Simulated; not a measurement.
## Structures of NbHg3O4: which is lowest?

Plane-wave DFT with scalar-relativistic PAW potentials, cutoff 420 eV, Γ-centred meshes chosen by cell and gap, Gaussian smearing with energies taken to zero width. Every cell was relaxed (cell and atoms) in a run of its own, within the symmetry of its start. Functional: PBE.

Relaxed structures (starts from databases or built by putting these elements on another compound's sites):
A. P4/mmm, 8 atoms in the computed cell, a = 3.589 Å, c = 9.141 Å; sites (symmetry × multiplicity) Nb 4/mmm × 1, Hg 4/mmm × 1 + 4mm × 2, O 2mm. × 4; start: built
B. I-43m, 8 atoms in the computed cell, a = 6.573 Å; sites (symmetry × multiplicity) Nb -43m × 2, Hg -42.m × 6, O .3m × 8; start: built

**Question.** Rank them by energy. Could pressure change the order?

**Answer.**
| structure | group | E − E(lowest) (meV/atom) | V (Å³/atom) | gap on mesh (eV) |
| --- | --- | --- | --- | --- |
| B | I-43m | 0.0 | 17.75 | 0.00 |
| A | P4/mmm | 28.8 | 14.72 | 0.00 |

B is lowest, 29 meV/atom under A. A is denser by 3.03 Å³/atom, so pressure favours it: ΔE/ΔV, with ΔE in eV and 1 eV/Å³ = 160.2 GPa, gives about 1.5 GPa for equal enthalpy if both cells were rigid, a rough figure since the two compress differently. Other structures may lie lower than all of these, and vibrations aren't counted.

Spin-orbit coupling is left out, which matters for the bands of heavy elements. Spin polarisation was left out, and a magnetic state may lie lower.

Timing: of two timed runs behind this (PBE cell relaxation; inputs of 8 atoms), the shorter needed 43 s of wall time and the longer 1.7 min, on one thread of AMD EPYC 9R45 (Zen 5) or Arm Neoverse V1. Launch command: `dft run input.yaml --threads 1 --pin off --max-ram 2560MiB --backend cpu --events-out ev --progress --plain --runs-dir out`. The hosts were shared with other jobs. The program was a development build.
